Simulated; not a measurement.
# ZnSb at fixed geometry

Aim: for ZnSb, a borrowed structure type, volume estimated, find whether it is a metal or has a gap, how the charge is shared and how far the cell is from equilibrium. The atoms and the cell stay fixed.

All numbers below are computed with an electronic-structure code (DFT, PBE, no spin polarisation, plane waves, PAW).

### Step 1. The cell

Symmetry: F-43m, No. 216, cubic system. The conventional cell has a = 5.926 Å, b = 5.926 Å, c = 5.926 Å, α = 90.00°, β = 90.00°, γ = 90.00°. Zn (site symmetry -43m) is surrounded by 4 Sb at 2.57 Å. Sb (site symmetry -43m) has 4 Zn at 2.57 Å as nearest neighbours.

Symmetry-reduced, conventional setting; the input below types the cell that was run:

```cif
data_structure
_symmetry_space_group_name_H-M 'F-43m'
_symmetry_Int_Tables_number 216
_cell_length_a 5.9258
_cell_length_b 5.9258
_cell_length_c 5.9258
_cell_angle_alpha 90.000
_cell_angle_beta 90.000
_cell_angle_gamma 90.000
_cell_volume 208.08
loop_
_atom_site_label
_atom_site_type_symbol
_atom_site_symmetry_multiplicity
_atom_site_Wyckoff_symbol
_atom_site_fract_x
_atom_site_fract_y
_atom_site_fract_z
_atom_site_occupancy
Zn1 Zn 4 a 0.00000 0.00000 0.00000 1
Sb1 Sb 4 d 0.25000 0.25000 0.75000 1
```

It is a restart: the density comes from an earlier run on this cell.

### Step 2. The run

input.yaml reads:

```yaml
crystal:
  lattice:
    - [0.0, 2.962888, 2.962888]
    - [2.962888, 0.0, 2.962888]
    - [2.962888, 2.962888, 0.0]
  atoms:
    - { symbol: Zn, position: [0.0, 0.0, 0.0] }
    - { symbol: Sb, position: [0.25, 0.25, 0.25] }
  symmetry: { tolerance: 0.0003 }
kpoints:
  mp_grid: { grid: [10, 10, 10], shift: [0, 0, 0] }
  band_path:
    path:
      - [0.0, 0.0, 0.0]
      - [-0.5, -0.5, 0.0]
      - [-0.375, -0.375, 0.25]
      - [-0.375, 0.0, 0.375]
      - [0.0, 0.0, 0.0]
      - [0.0, 0.0, 0.5]
      - [-0.5, -0.25, 0.25]
      - [-0.5, -0.5, 0.0]
    npoints: 8
magnetization:
  spin_polarized: false
scf:
  occupations: { method: fermi_dirac }
  lower_state_search: "off"
  max_iter: 200
hamiltonian:
  pseudopotentials: { kind: paw }
  xc: pbe
basis:
  ecutwfc: 420
  fft_grid_basis: typed
output:
  forces: true
  stress: true
  eigenvalues: true
  bader: true
  populations: true
  elf: true
  write_potential: true
  volumetric_format: npy
  dos:
    e_range: [-12, 8]
    de: 0.05
    projected: { site_lists: { Sb: [Sb], Zn: [Zn] } }
checkpoint:
  read: saved_state
```

Log:

```text
Warning: checkpoint.read: basis.xc_grid differs: saved 1, current 2 (points along each axis for each point of the dense box; where the key is left out runs that use forces, runs that use the stress, dielectric runs by a finite field, finite-displacement phonons, runs of phonons.displacement_patterns under a GGA or a meta-GGA, phonons by method: dfpt, dielectric runs by the response, runs on support functions, runs on PAW files under a meta-GGA or a hybrid on one, runs at kind: all_electron or under a hybrid on a GGA, runs under a text's formulas of a gradient, and runs on PAW files that evaluate rPW86 or Becke's exchange or LYP's correlation can take a finer level, which can go by the root key accuracy; a number is taken as typed: the saved number, typed, holds this deck to the state's level, where the deck is accepted there); the SCF iterates at this deck's level from the saved density; a trajectory continued from that state goes on on another energy surface; basis.xc_grid: 1, typed and accepted, keeps it on the saved one
Warning: RAYON_NUM_THREADS=1 ignored (pool sized by the plan → 1); use --threads N
Engine: dft, x86_64-unknown-linux-gnu
Pseudopotentials: kind: paw
Pseudopotential: Zn, paw, valence charge 12, recommended cutoff 420 eV (normal), Zn.paw
Pseudopotential: Sb, paw, valence charge 15, recommended cutoff 420 eV (normal), Sb.paw
Functional definition: PBE
  parameter kappa = 0.804
  parameter beta = 0.06672455060314922
  exchange = pbe_x(kappa = kappa, mu = beta*pi^2/3)
  correlation = pbe_c(beta = beta)
Crystal: 2 atoms, lattice volume = 52.021 Å³
Basis set: ecut = 420 eV, 965 PW (Γ), exchange–correlation on 60×60×60 points (8 copies of the dense FFT grid, shifted against one another)
Bands: 18, of which v1, the nominal top of the filled ones, is band 14 counted from 1 (13 counted from 0)
Symmetry: 24 space group operations
Space group: F-43m (ITA 216), of the structure as read, at distance tolerance 1.1e-3 Å
k-points: 47 of 1000 (time reversal used)
Non-local potential: Zn, projectors of the file, l = 0: 2, l = 1: 2, l = 2: 3, l = 3: 1
Non-local potential: Sb, projectors of the file, l = 0: 2, l = 1: 2, l = 2: 2, l = 3: 2
PAW form: soft (Blöchl's): semilocal exchange-correlation on the pseudo side does not see the compensation charge
PAW one-centre angular grid: Zn, 590 points (default); XC on 64 Gauss nodes
PAW one-centre angular grid: Sb, 590 points (default); XC on 64 Gauss nodes
Initial density: read from a saved state, or passed on in memory by an earlier SCF of this step, an earlier step, the calling program or the single point that the run made first
Initial wavefunctions: pseudopotential atomic-orbital guess
Functional: x = pbe(κ = 0.804, μ = 0.2195149727645171), c = pbe(β = 0.06672455060314922)
iter 1 solved again at ethr=1.38e-6 eV; its pass at ethr=3.10e-3 eV (dr2=3.72e-4 eV) is discarded
SCF iter   1: F=—  HF=-9803.215322 eV  |F-HF|=—  |Δ(HF+E_count)|=         —  Δρ=5.97e-4  dr2=1.96e-4  ethr=1.38e-6  ⟨swp⟩=2.2  Hψ=6276  notcnv=0
preconditioner: auto → LDOS  [metal: Δε(μ)=0.187 eV  Ē_g=11.331 eV  σ=0.100 eV  W_gap=0.42  n_scr=14 (ndim 8)  ℏωp=21.2 eV  f_vac=0.037  D(μ)=1.13/eV (n_scr^D=8)  β→1.0]
SCF iter   2: F=—  HF=-9803.215562 eV  |F-HF|=—  |Δ(HF+E_count)|=   2.40e-4  Δρ=5.85e-4  dr2=9.69e-5  ethr=7.27e-7  ⟨swp⟩=2.7  Hψ=1492  notcnv=0
SCF iter   3: F=—  HF=-9803.215546 eV  |F-HF|=—  |Δ(HF+E_count)|=   1.62e-5  Δρ=3.26e-4  dr2=3.28e-5  ethr=3.59e-7  ⟨swp⟩=2.0  Hψ=1226  notcnv=0
SCF iter   4: F=—  HF=-9803.215535 eV  |F-HF|=—  |Δ(HF+E_count)|=   1.11e-5  Δρ=1.06e-4  dr2=3.99e-6  ethr=1.21e-7  ⟨swp⟩=2.0  Hψ=1081  notcnv=0
SCF iter   5: F=—  HF=-9803.215534 eV  |F-HF|=—  |Δ(HF+E_count)|=   1.07e-6  Δρ=2.03e-5  dr2=1.54e-7  ethr=1.48e-8  ⟨swp⟩=2.0  Hψ=1242  notcnv=0
SCF iter   6: F=-9803.215534 eV  HF=-9803.215534 eV  |F-HF|=9.68e-10  |Δ(HF+E_count)|=   2.26e-8  Δρ=3.57e-6  dr2=4.08e-9  ethr=3.70e-10  ⟨swp⟩=9.7  Hψ=5804  notcnv=0
SCF 1 converged in 6 iterations: F = -9803.215534 eV  dr2 = 4.08e-9
NSCF: frozen V_eff on 57 k-points
SCF converged after 6 iterations
Free energy (F): -9803.215534 eV
Harris-Foulkes:  -9803.215534 eV  (|F-HF|=9.68e-10)
Internal energy: -9803.177490 eV  (E = F + TS)
E sigma→0 (E₀):  -9803.196512 eV
Entropy (-TS):   -0.038043 eV (-19.022 meV/atom)
Fermi energy:    7.574815 eV
--- Per-component energies (eV) ---
  E_band       = -176.869809
  E_kinetic    = 339.106638
  E_local      = -3611.018815  (includes V_loc(G=0)·N_el)
  E_nonlocal   = 972.747757
  E_hartree    = 1578.742032
  E_xc         = -276.408144
  E_vxc        = -149.194673  (∫ρ·V_xc dr)
  E_paw        = -6400.024038  (= ΣΔE_a)
  E_vpaw       = -885.991384  (= ΣTr[D̂ρ^β])
  E_aug_tail   = -0.000351  (compensation charges beyond the density's cutoff)
  E_ewald      = -2406.322569
  E_smearing   = -0.038043  (= −TS)
  E_closure    = 0.000000  (closes the sum)
  Σ components = -9803.215534   (vs F -9803.215534, Δ=0.00e0)
--- Forces (eV/Å), atoms counted from 1 ---
  atom   1  Zn     0.00000000    -0.00000000    -0.00000000
  atom   2  Sb    -0.00000000     0.00000000     0.00000000
  max |Σ_I F_I| component: 1.48e-16 eV/Å
--- Stress (GPa, compression-positive) ---
        5.143565      -0.000000       0.000000
       -0.000000       5.143565      -0.000000
        0.000000      -0.000000       5.143565
  P = ⅓ Tr σ = 5.1436 GPa (51.436 kbar)
--- Band table (eV; the first three rows and the last of 47) ---
  k-point 0: bands = ["-20.7323", "-20.7323", "-20.7323", "-20.7059", "-20.7059", "-3.1000", "0.5016", "0.5016", "0.5016", "0.7301", "0.7301", "9.2273", "9.2273", "9.2273", "10.8881", "12.4682", "12.4682", "12.4682"]
  k-point 1: bands = ["-20.7322", "-20.7319", "-20.7319", "-20.7058", "-20.7058", "-3.0038", "0.5073", "0.5083", "0.5083", "0.7289", "0.7289", "8.0115", "9.0426", "9.0426", "11.3226", "12.7160", "12.7160", "12.8973"]
  k-point 2: bands = ["-20.7320", "-20.7309", "-20.7309", "-20.7056", "-20.7056", "-2.7308", "0.5249", "0.5249", "0.5363", "0.7270", "0.7270", "6.2319", "8.6555", "8.6555", "11.0906", "13.1664", "13.1664", "14.3076"]
  k-point 46: bands = ["-20.7323", "-20.7281", "-20.7241", "-20.7070", "-20.7031", "-1.3395", "0.5824", "0.6240", "0.6907", "0.7229", "1.3598", "3.0115", "5.4243", "5.6251", "12.6910", "12.8092", "15.0791", "15.1138"]
--- Löwdin populations: 2 sites ---
  site symbol       q [e]
     0     Zn     10.8600
     1     Sb     15.9053
  spilling = 0.008692 (of n_electrons = 27.000000)
--- Bader charges: 2 sites ---
  site symbol  charge [e]  shift [e]
     0     Zn      0.1422     0.0036
     1     Sb     -0.1422     0.0036
  estimated error of the sums over rays = 4.3e-4 e
```

It took 22 s on 1 thread of an x86-64 CPU, shared host; peak memory 0.49 GiB.

### Step 3. How far from equilibrium

All forces vanish by the symmetry of the sites.

Diagonalising the stress gives 5.14, 5.14, 5.14 GPa, so P = 5.14 GPa (positive in compression).

### Step 4. Band structure

bands.tsv at the labelled points (eV, zero at the Fermi level):

```csv
point,band 12,band 13,band 14,band 15,band 16,band 17
Γ,1.65,1.65,1.65,3.31,4.89,4.89
X,-4.73,-1.32,-1.32,2.77,2.79,11.48
U,-4.56,-2.56,-0.86,3.19,5.80,9.06
K,-4.56,-2.56,-0.86,3.19,5.80,9.06
Γ,1.65,1.65,1.65,3.31,4.89,4.89
L,-4.90,0.37,0.37,2.92,5.64,5.64
W,-4.54,-2.23,-2.00,5.82,6.05,6.63
X,-4.73,-1.32,-1.32,2.77,2.79,11.48
```

The same bands between the corners:

```
distance (1/Å)  band 14  band 15
          0.00     1.65     3.31
          0.27     0.90     4.01
          0.53    -0.24     3.15
          0.80    -1.04     2.69
          1.06    -1.32     2.77
          1.15    -1.29     2.80
          1.25    -1.20     2.88
          1.34    -1.06     3.01
          1.44    -0.86     3.19
          1.60    -1.07     3.89
          1.76    -1.35     5.21
          1.92    -1.07     3.89
          2.08    -0.86     3.19
          2.37    -0.03     3.93
          2.65     0.89     4.45
          2.93     1.49     4.11
          3.21     1.65     3.31
          3.44     1.38     3.73
          3.67     0.88     3.35
          3.90     0.51     3.03
          4.13     0.37     2.92
          4.31     0.14     3.71
          4.50    -0.51     4.61
          4.69    -1.35     5.21
          4.88    -2.00     5.82
          5.01    -1.92     4.89
          5.14    -1.70     3.83
          5.27    -1.44     3.07
          5.41    -1.32     2.77
```

### Step 5. Density of states

Counts of states in windows (eV from the Fermi level; tetrahedra), total and projected:

```
from    to  total  Sb s  Sb p  Zn s  Zn d
-8.0  -7.0   0.80  0.00  0.03  0.00  0.76
-7.0  -6.0   9.21  0.16  0.18  0.08  8.78
-6.0  -5.0   0.00  0.00  0.00  0.00  0.00
-5.0  -4.0   1.06  0.07  0.61  0.32  0.04
-4.0  -3.0   0.50  0.08  0.28  0.11  0.03
-3.0  -2.0   0.72  0.05  0.57  0.05  0.03
-2.0  -1.0   1.30  0.04  1.11  0.05  0.03
-1.0   0.0   1.41  0.02  1.23  0.03  0.04
 0.0   1.0   0.88  0.01  0.77  0.01  0.03
 1.0   2.0   0.13  0.00  0.11  0.00  0.00
 2.0   3.0   0.04  0.00  0.01  0.01  0.00
 3.0   4.0   1.07  0.04  0.24  0.27  0.00
```

### Step 6. Atomic charges

Gathered by element (positive charge: electrons given up): Löwdin charges also hold the electrons that the projection spills.

| element | atoms | Bader charge (e) | Bader volume (Å³) | Löwdin charge (e) |
| --- | --- | --- | --- | --- |
| Zn | 1 | +0.14 | 18.8 | +1.14 |
| Sb | 1 | -0.14 | 33.2 | -0.90 |

The Löwdin projection spills 0.9 % of the electrons and depends on the orbitals chosen; where it disagrees with Bader's partition, neither is an observable.

### Step 7. Real-space fields

Maps in the plane spanned by b and c at height 0.250 along a (axes of the input's cell), one cell: b runs left to right (13 points from zero), c bottom to top (13 points), 60° apart. Inside the augmentation spheres the fields are the smooth ones.

Valence density. Ten steps from '0' (0.03 e/Å³) to '9' (20.60 e/Å³), finer at the low end (step k begins (100^(k/10) - 1)/99 of the way up):
```
2111111111122
2110000001112
1110000000011
1110000000011
1111000000001
2222100000001
2343210000001
3576421000001
2589842100001
2479963210001
1247874211111
1224553211111
1112232211122
```

ELF. Values, 13 rows by 13 columns:
```
0.22 0.24 0.43 0.56 0.51 0.45 0.46 0.53 0.55 0.37 0.23 0.21 0.21
0.21 0.21 0.27 0.38 0.44 0.46 0.46 0.46 0.43 0.35 0.24 0.21 0.21
0.23 0.23 0.25 0.28 0.25 0.24 0.24 0.24 0.24 0.26 0.28 0.24 0.23
0.36 0.36 0.37 0.34 0.23 0.14 0.09 0.08 0.10 0.15 0.26 0.35 0.37
0.58 0.58 0.57 0.53 0.39 0.20 0.08 0.04 0.04 0.10 0.24 0.43 0.55
0.47 0.44 0.44 0.49 0.53 0.41 0.19 0.06 0.04 0.08 0.24 0.46 0.53
0.38 0.32 0.29 0.34 0.39 0.48 0.42 0.19 0.08 0.09 0.24 0.46 0.46
0.36 0.19 0.05 0.07 0.25 0.37 0.48 0.41 0.20 0.14 0.24 0.46 0.45
0.37 0.17 0.00 0.00 0.02 0.25 0.39 0.53 0.39 0.23 0.25 0.44 0.51
0.44 0.29 0.03 0.00 0.00 0.07 0.34 0.49 0.53 0.34 0.28 0.38 0.56
0.58 0.40 0.22 0.03 0.00 0.05 0.29 0.44 0.57 0.37 0.25 0.27 0.43
0.42 0.57 0.40 0.29 0.17 0.19 0.32 0.44 0.58 0.36 0.23 0.21 0.24
0.24 0.42 0.58 0.44 0.37 0.36 0.38 0.47 0.58 0.36 0.23 0.21 0.22
```

Atoms within 0.2 Å of the plane, in fractions of b and c: Sb at (0.25, 0.25).

Scans along the contacts give these minima of the density:

| contact | length (Å) | minimum at (fraction) | density (e/Å³) | ELF |
| --- | --- | --- | --- | --- |
| Zn1–Sb2 | 2.566 | 0.45 | 0.399 | 0.44 |

```
fraction  Zn1–Sb2
     0.2     3.72
     0.3    0.854
     0.4    0.433
     0.5    0.417
     0.6    0.592
     0.7      1.3
     0.8     5.14
```

(Smooth valence density in e/Å³ at fractions of each contact.)

### Step 8. Outcome

| quantity | value |
| --- | --- |
| largest force | 0.000 eV/Å |
| pressure | 5.1 GPa |
| formation energy (elements from separate runs) | 0.16 eV/atom |
| character | metal |
| density of states, mean within 0.25 eV of the Fermi level | 1.3 per eV per cell |
| Bader charges | Zn +0.14, Sb -0.14 e |

Bands cross the Fermi level: a metal; within 0.25 eV of the Fermi level the density of states averages 1.3 per eV per cell, mostly Sb p (87 %). Set against separate runs on the elements (Zn hcp, Sb A7 rhombohedral), it forms at 0.16 eV per atom, so at this geometry it is not bound against them. Zn loses most charge (+0.14 e on average) and Sb gains most (-0.14 e). At 5.1 GPa the cell is compressed and would expand.
